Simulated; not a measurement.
**Screened interactions in CuF3 (honeycomb trihalide sheet)**

How strongly is the local Coulomb interaction screened in CuF3 (honeycomb trihalide sheet)?

Program: an electronic-structure code. Level of theory: non-magnetic PBEsol, then constrained RPA, plane waves, PAW. Results are calculated unless marked as measured.

## 1. Set-up

The cell holds 8 atoms: 2 Cu and 6 F. Its edges and angles: a = 5.159 Å, b = 5.159 Å, c = 28.291 Å, α = 90.0°, β = 90.0°, γ = 120.0°. Vacuum lies along c.

The structure was relaxed with PBEsol. The structure was generated from a model, not taken from a measurement. The runs that relaxed it are not among those shown. The program's search for lower electronic states was switched off, so nothing shows that the state found is the lowest. The default PAW set here is soft_2. Its files were made with PBE. The Coulomb interaction is cut off across the vacuum.

## 2. PBEsol bands and orbital weights

This step: DFT, PBEsol, plane waves, PAW.

input.yaml reads:

```yaml
crystal:
  lattice:
    - [4.21212912, -2.10606456, 2.10606456]
    - [-2.10606456, -2.10606456, -4.21212912]
    - [16.33393194, 16.33393194, -16.33393194]
  atoms:
    - { symbol: Cu, position: [0.3333333333, 0.6666666667, 0.3224606945] }
    - { symbol: Cu, position: [0.6666666667, 0.3333333333, 0.3224606945] }
    - { symbol: F, position: [0.3745621811, 0.0, 0.3573881468] }
    - { symbol: F, position: [0.0, 0.3745621811, 0.3573881468] }
    - { symbol: F, position: [0.6254378189, 0.6254378189, 0.3573881468] }
    - { symbol: F, position: [0.6254378189, 0.0, 0.2875332421] }
    - { symbol: F, position: [0.0, 0.6254378189, 0.2875332421] }
    - { symbol: F, position: [0.3745621811, 0.3745621811, 0.2875332421] }
  periodic: [true, true, false]
kpoints:
  mp_grid: { grid: [6, 6, 1] }
  band_path:
    path:
      - [0.0, 0.0, 0.0]
      - [0.5, 0.0, 0.0]
      - [0.33333333, 0.33333333, 0.0]
      - [0.0, 0.0, 0.0]
    npoints: 10
hamiltonian:
  xc: pbesol
scf:
  occupations: { method: gaussian, width: 0.08 }
  n_extra_bands: 24
  max_iter: 150
  lower_state_search: "off"
output:
  eigenvalues: true
  forces: true
  stress: true
  fatbands: true
  write_density: true
  write_potential: true
  elf: true
  volumetric_format: npy
```

Run with:

```sh
$ dft run input.yaml --threads 4 --pin off --max-ram 14745MiB --backend cpu --events-out ev --progress --plain --runs-dir out
```

Numbers of over 12 decimals in the logs are rounded to 6 here.

The log of the run:

```text
scf.n_extra_bands = 24 over 40 filled bands (N_el = 80.0): the run solves 64 bands
Engine: dft, aarch64-unknown-linux-gnu
Pseudopotentials: kind: paw
Pseudopotential: Cu, paw, valence charge 19, recommended cutoff 420 eV (normal), Cu.paw
Pseudopotential: F, paw, valence charge 7, recommended cutoff 420 eV (normal), F.paw
Functional definition: PBEsol
  exchange = pbesol_x
  correlation = pbesol_c
Crystal: 8 atoms, lattice volume = 652.044 Å³
Basis set: ecut = 420 eV, 12773 PW (Γ), exchange–correlation on 72×72×384 points (8 copies of the dense FFT grid, shifted against one another)
Bands: 64, of which v1, the nominal top of the filled ones, is band 40 counted from 1 (39 counted from 0)
Symmetry: 12 space group operations
Space group: P-31m (ITA 162), of the structure as read, at distance tolerance 8.7e-5 Å
k-points: 7 of 36
Non-local potential: Cu, projectors of the file, l = 0: 3, l = 1: 2, l = 2: 3, l = 3: 1
Non-local potential: F, projectors of the file, l = 0: 2, l = 1: 2, l = 2: 1
PAW form: soft (Blöchl's): semilocal exchange-correlation on the pseudo side does not see the compensation charge
PAW frozen core: Cu, regenerated for the run's functional, and the local potential with it (the file was generated under x = pbe(κ = 0.804, μ = 0.219515), c = pbe(β = 0.066725))
PAW frozen core: F, regenerated for the run's functional, and the local potential with it (the file was generated under x = pbe(κ = 0.804, μ = 0.219515), c = pbe(β = 0.066725))
PAW one-centre angular grid: Cu, 590 points (default); XC on 64 Gauss nodes
PAW one-centre angular grid: F, 110 points (default); XC on 64 Gauss nodes
Initial density: superposition of atomic densities (neutral atoms: chi_scale 0, normalization atom), corrected by the library's trained network
Initial wavefunctions: pseudopotential atomic-orbital guess
Functional: x = pbesol(κ = 0.804, μ = 0.123457), c = pbesol(β = 0.046)
SCF iter   1: F=—  HF=-17973.181997 eV  |F-HF|=—  |Δ(HF+E_count)|=         —  Δρ=9.07e-3  dr2=1.82e-1  ethr=1.77e-3  ⟨swp⟩=7.7  Hψ=2324  notcnv=0  defer=86
preconditioner: auto → LDOS  [insulator: Δε(μ)=0.122 eV  Ē_g=17.232 eV  σ=0.080 eV  W_gap=0.59  n_scr=82 (ndim 8)  ℏωp=11.6 eV  f_vac=0.838  D(μ)=4.32/eV (n_scr^D=8)  ε∞_Penn≈1.5  β→1.0]
SCF iter   2: F=—  HF=-17973.176775 eV  |F-HF|=—  |Δ(HF+E_count)|=   5.22e-3  Δρ=6.47e-3  dr2=1.26e-1  ethr=2.28e-4  ⟨swp⟩=3.0  Hψ=915  notcnv=0  defer=115
SCF iter   3: F=—  HF=-17973.125159 eV  |F-HF|=—  |Δ(HF+E_count)|=   5.16e-2  Δρ=2.40e-3  dr2=2.36e-2  ethr=1.57e-4  ⟨swp⟩=2.9  Hψ=734  notcnv=0  defer=115
SCF iter   4: F=—  HF=-17973.120886 eV  |F-HF|=—  |Δ(HF+E_count)|=   4.27e-3  Δρ=1.62e-3  dr2=1.15e-2  ethr=2.96e-5  ⟨swp⟩=2.0  Hψ=519  notcnv=0  defer=115
SCF iter   5: F=—  HF=-17973.118992 eV  |F-HF|=—  |Δ(HF+E_count)|=   1.89e-3  Δρ=7.45e-4  dr2=2.93e-3  ethr=1.43e-5  ⟨swp⟩=2.3  Hψ=580  notcnv=0  defer=115
SCF iter   6: F=—  HF=-17973.120015 eV  |F-HF|=—  |Δ(HF+E_count)|=   1.02e-3  Δρ=2.03e-4  dr2=1.43e-4  ethr=3.66e-6  ⟨swp⟩=2.0  Hψ=498  notcnv=0  defer=115
SCF iter   7: F=—  HF=-17973.120408 eV  |F-HF|=—  |Δ(HF+E_count)|=   3.93e-4  Δρ=5.76e-5  dr2=1.01e-5  ethr=1.79e-7  ⟨swp⟩=2.3  Hψ=688  notcnv=0  defer=115
SCF iter   8: F=—  HF=-17973.120460 eV  |F-HF|=—  |Δ(HF+E_count)|=   5.19e-5  Δρ=6.68e-6  dr2=1.51e-7  ethr=1.26e-8  ⟨swp⟩=2.9  Hψ=812  notcnv=0  defer=115
iter 9 met the thresholds in force, and the SCF goes on: an eigenvalue changes by 10.96 meV, over its tolerance of 10.00 meV (output.eigenvalues, Limitations)
SCF iter   9: F=-17973.120467 eV  HF=-17973.120467 eV  |F-HF|=2.69e-7  |Δ(HF+E_count)|=   6.88e-6  Δρ=1.39e-6  dr2=6.74e-9  ethr=1.25e-10  ⟨swp⟩=39.0  Hψ=5884  notcnv=0
SCF iter  10: F=-17973.120467 eV  HF=-17973.120467 eV  |F-HF|=1.49e-8  |Δ(HF+E_count)|=   2.60e-7  Δρ=2.77e-7  dr2=3.05e-10  ethr=8.43e-12  ⟨swp⟩=15.3  Hψ=3318  notcnv=0
SCF 1 converged in 10 iterations: F = -17973.120467 eV  dr2 = 3.05e-10
  greatest PAW one-centre occupation: 1.000 electrons in one spin orbital (limit 2), on the Cu atom at site 1 (counted from 0), in its partial waves of l = 0
NSCF: frozen V_eff on 31 k-points
WARN: The output density's exchange-correlation potential varies sharply where the density is thin. Do not read a vacuum level from v_tot or v_xc, or from such a field of the output density. On a cell that repeats whose density bears no net charge and no dipole along the vacuum's axis use v_es (v_loc + v_h of the components); under efield.dipole_correction with no amplitude use v_es + v_field, which holds any externa [...]
SCF converged after 10 iterations
an eigenvalue changed by more than its tolerance at an iteration that met the thresholds in force, so the SCF went on 1 time: the last check found none over its tolerance
Free energy (F): -17973.120467 eV
Harris-Foulkes:  -17973.120467 eV  (|F-HF|=1.49e-8)
Internal energy: -17973.100673 eV  (E = F + TS)
E sigma→0 (E₀):  -17973.110570 eV
Entropy (-TS):   -0.019794 eV (-2.474 meV/atom)
Fermi energy:    -8.800477 eV
--- Per-component energies (eV) ---
  E_band       = -2414.215798
  E_kinetic    = 1813.918021
  E_local      = -168998.303360  (includes V_loc(G=0)·N_el)
  E_nonlocal   = 1202.482469
  E_hartree    = 82817.815349
  E_xc         = -642.997847
  E_vxc        = -830.069783  (∫ρ·V_xc dr)
  E_paw        = -4384.433496  (= ΣΔE_a)
  E_vpaw       = -1237.885975  (= ΣTr[D̂ρ^β])
  E_aug_tail   = 0.012419  (compensation charges beyond the density's cutoff)
  E_ewald      = 70217.738711
  E_core_change = 0.667060  (= ΣΔE_core)
  E_smearing   = -0.019794  (= −TS)
  E_closure    = 0.000000  (closes the sum)
  Σ components = -17973.120467   (vs F -17973.120467, Δ=0.00e0)
--- Forces (eV/Å), atoms counted from 1 ---
  atom   1  Cu     0.00000000     0.00000000     0.00000000
  atom   2  Cu    -0.00000000    -0.00000000    -0.00000000
  atom   3  F      0.00139306     0.00559643    -0.00559643
  atom   4  F      0.00559643     0.00559643    -0.00139306
  atom   5  F      0.00559643     0.00139306    -0.00559643
  atom   6  F     -0.00139306    -0.00559643     0.00559643
  atom   7  F     -0.00559643    -0.00559643     0.00139306
  atom   8  F     -0.00559643    -0.00139306     0.00559643
  max |Σ_I F_I| component: 2.86e-17 eV/Å
--- 2D stress c σ (N/m, compression-positive) ---
        0.016414      -0.008207       0.008207
       -0.008207       0.016414       0.008207
        0.008207       0.008207       0.016414
  P = ½ c Tr σ = 0.0246 N/m
--- Band table (eV; the first three rows and the last of 7) ---
  k-point 0: bands = [... 36 lower, -10.0912, -10.0912, -8.8912, -8.8912, -8.4814, -8.4814, -2.1536, -0.4800 (-0.4810°), ... 20 higher]
  k-point 1: bands = [... 36 lower, -10.0014, -9.9891, -8.9056, -8.8979, -8.5488, -8.4745, -1.8385, -0.2662 (-0.2673°), ... 20 higher]
  k-point 2: bands = [... 36 lower, -9.9760, -9.8530, -8.9440, -8.9324, -8.6325, -8.4664, -0.9973 (-0.9973°), 0.3550 (0.3540°), ... 20 higher]
  k-point 6: bands = [... 36 lower, -10.0289, -9.9068, -9.0188, -8.8224, -8.8224, -8.3719, 0.5919 (0.5919°), 0.5919 (0.5919°), ... 20 higher]
  ° read free of the cell's end (the report's vacuum.weakly_bound_levels)
  °? not known for the slab's own: over its row's bound_up_to_ev there, or no deeper under its free states than its continued_xc_part_ev in size
```

Run time: 27 s. Hardware: 4 threads of Arm Neoverse V1, shared host; peak memory 1.4 GiB.

Reading the cycles: dr2 is the Hartree energy of the density residual (eV), the measure of convergence; HF is the Harris–Foulkes estimate of the energy, which meets the free energy F at convergence.

Electronic bands along the path, in eV, zero at the Fermi level:

```
  point  band 37  band 38  band 39  band 40  band 41  band 42  band 43
      Γ    -1.29    -1.29    -0.09    -0.09     0.32     0.32     6.65
halfway    -1.18    -1.11    -0.12    -0.11     0.20     0.33     7.33
      M    -1.20    -1.00    -0.19    -0.14     0.16     0.34     8.73
halfway    -1.19    -1.05    -0.21    -0.10     0.08     0.39     8.90
      K    -1.23    -1.11    -0.22    -0.02    -0.02     0.43     9.39
halfway    -1.15    -1.12    -0.14    -0.10     0.15     0.35     7.54
      Γ    -1.29    -1.29    -0.09    -0.09     0.32     0.32     6.65
```

Of the projections kept (Cu 3d, F 2p), the largest for each band there; the rest of the weight can lie on other orbitals:

```
point     band 37    band 38    band 39    band 40    band 41    band 42    band 43
    Γ   F 2p 0.57  F 2p 0.57  F 2p 0.55  F 2p 0.55  F 2p 0.52  F 2p 0.52  F 2p 0.06
    M  Cu 3d 0.49  F 2p 0.54  F 2p 0.52  F 2p 0.55  F 2p 0.52  F 2p 0.51  F 2p 0.11
    K   F 2p 0.59  F 2p 0.50  F 2p 0.55  F 2p 0.51  F 2p 0.51  F 2p 0.53  F 2p 0.12
    Γ   F 2p 0.57  F 2p 0.57  F 2p 0.55  F 2p 0.55  F 2p 0.52  F 2p 0.52  F 2p 0.06
```

ELF in the ca plane at fractional y = 0.333, with atoms of Cu and F within 0.2 Å of it. It is the smooth field of the valence electrons, not physical close to the nuclei.

Ten even steps from '0' (0.00) to '9' (0.82), each cell a mean:
```
00000000000000000000000279899620000000000000
00000000000000000000000137887410000000000000
00000000000000000000012222442100000000000000
00000000000000000000013752100000000000000000
00000000000000000000025983100000000000000000
00000000000000000000112552100000000000000000
00000000000000000024542121000000000000000000
00000000000000000268997200000000000000000000
00000000000000001379889510000000000000000000
00000000000000001379999510000000000000000000
00000000000000000257997200000000000000000000
00000000000000000013442014553100000000000000
00000000000000000000000158997410000000000000
00000000000000000000000289899620000000000000
```
Columns run along c (16.0 Å, from fractional 0.02 to 0.59 of the cell), rows up along a (5.2 Å). Atoms in or near the plane, at fractional coordinates: Cu at (0.32, 0.67), F at (0.36, 0.00), F at (0.29, 0.37).

Valence density in the ca plane at fractional y = 0.333, with atoms of Cu and F within 0.2 Å of it. It is the smooth field of the valence electrons, not physical close to the nuclei.

Ten steps, logarithmic in the rise over the least value, from '0' (0 e/Å³) to '9' (44 e/Å³), each cell a mean:
```
00000000000000000000000025652000000000000000
00000000000000000000000113331000000000000000
00000000000000000000002432110000000000000000
00000000000000000000015874100000000000000000
00000000000000000000026995100000000000000000
00000000000000000000015773100000000000000000
00000000000000000000112321000000000000000000
00000000000000000002442100000000000000000000
00000000000000000013664100000000000000000000
00000000000000000003553100000000000000000000
00000000000000000001231000000000000000000000
00000000000000000000000000100000000000000000
00000000000000000000000013431000000000000000
00000000000000000000000025652000000000000000
```
Columns run along c (16.0 Å, from fractional 0.02 to 0.59 of the cell), rows up along a (5.2 Å). Atoms in or near the plane, at fractional coordinates: Cu at (0.32, 0.67), F at (0.36, 0.00), F at (0.29, 0.37).

(Part 1 of 2 ends here.)

[Paths, hosts, dates, memory and timing lines, banners, echoed tables and standing remarks are left out of the program output.]

[Logs are printed without paths, hosts, clocks, repeated set-up lines and the standing remarks that a program may print on its own settings, such as how far it seeks lower states.]

[Runs of the session that timed out or met a known fault of the program may be left out.]

[Hosts, paths, dates, database ids (printed as entryN), source tags and the programs' standing remarks are cut or masked in the printed files.]
